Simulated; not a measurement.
Computed with an electronic-structure code, DFT PBE, scalar-relativistic, plane waves, PAW. All cells share a 420 eV cutoff and Γ-centred k meshes spaced about 0.3 Å⁻¹ or finer (0.25 for metals, 2π included). No spin polarisation in the final relaxations.

All energies are static (0 K, no zero-point motion). All come from trial cells, and lower structures may exist.

Question: Which of these relaxed structures of Al3Ru2 is the lowest in energy?
A.

```
CELL_PARAMETERS angstrom
-1.55010 1.55010 7.18451
1.55010 -1.55010 7.18451
1.55010 1.55010 -7.18451
ATOMIC_POSITIONS crystal
Al 0.19401 0.19401 0.00000
Al 0.80599 0.80599 0.00000
Al 0.00000 0.00000 0.00000
Ru 0.60586 0.60586 0.00000
Ru 0.39414 0.39414 0.00000
```

B.

```
CELL_PARAMETERS angstrom
6.42345 0.00000 0.00000
0.00000 6.42345 0.00000
0.00000 0.00000 3.65147
ATOMIC_POSITIONS crystal
Al 0.50000 0.50000 0.00000
Al 0.00000 0.00000 0.00000
Al 0.65116 0.15116 0.50000
Al 0.84884 0.65116 0.50000
Al 0.34884 0.84884 0.50000
Al 0.15116 0.34884 0.50000
Ru 0.84860 0.34860 0.00000
Ru 0.65140 0.84860 0.00000
Ru 0.15140 0.65140 0.00000
Ru 0.34860 0.15140 0.00000
```

C.

```
CELL_PARAMETERS angstrom
6.70646 0.00000 0.00000
0.00000 6.70646 0.00000
0.00000 0.00000 3.09242
ATOMIC_POSITIONS crystal
Al 0.39223 0.82876 0.00000
Al 0.00000 0.00000 0.00000
Al 0.50000 0.50000 0.50000
Al 0.60777 0.17124 0.00000
Al 0.17124 0.39223 0.00000
Al 0.82876 0.60777 0.00000
Ru 0.69591 0.87848 0.50000
Ru 0.30409 0.12152 0.50000
Ru 0.12152 0.69591 0.50000
Ru 0.87848 0.30409 0.50000
```

Answer: A. It has Al and Ru ordered on bcc sites, space group I4/mmm (No. 139); the next, C, with space group P4/m (No. 83), lies 55 meV/atom higher. Counting all near atoms (those within 1.25 times the shortest distance at each site; a plus sign parts nearer from farther groups; a slash parts the counts of unlike sites), the lowest has Al 10+4/14, Ru 14 and the next has Al 12/14, Ru 14.

With atoms moved at random, I4/mmm and P4/m came back. Without a clear test, and held by symmetry: P4/mbm. Some candidate types were left out of the draw beforehand, so a known form may be missing.

Cost: 6 of the runs behind this (PBE cell relaxation; inputs of 5 to 10 atoms) took 19 s to 2.5 min of wall time each (median 67 s), on one thread of Intel Xeon Platinum 8488C (Sapphire Rapids). Launch command: `dft run input.yaml --threads 1 --pin off --max-ram 2560MiB --backend cpu --events-out ev --progress --plain --runs-dir out`. The hosts were shared with other jobs. The program was a development build.
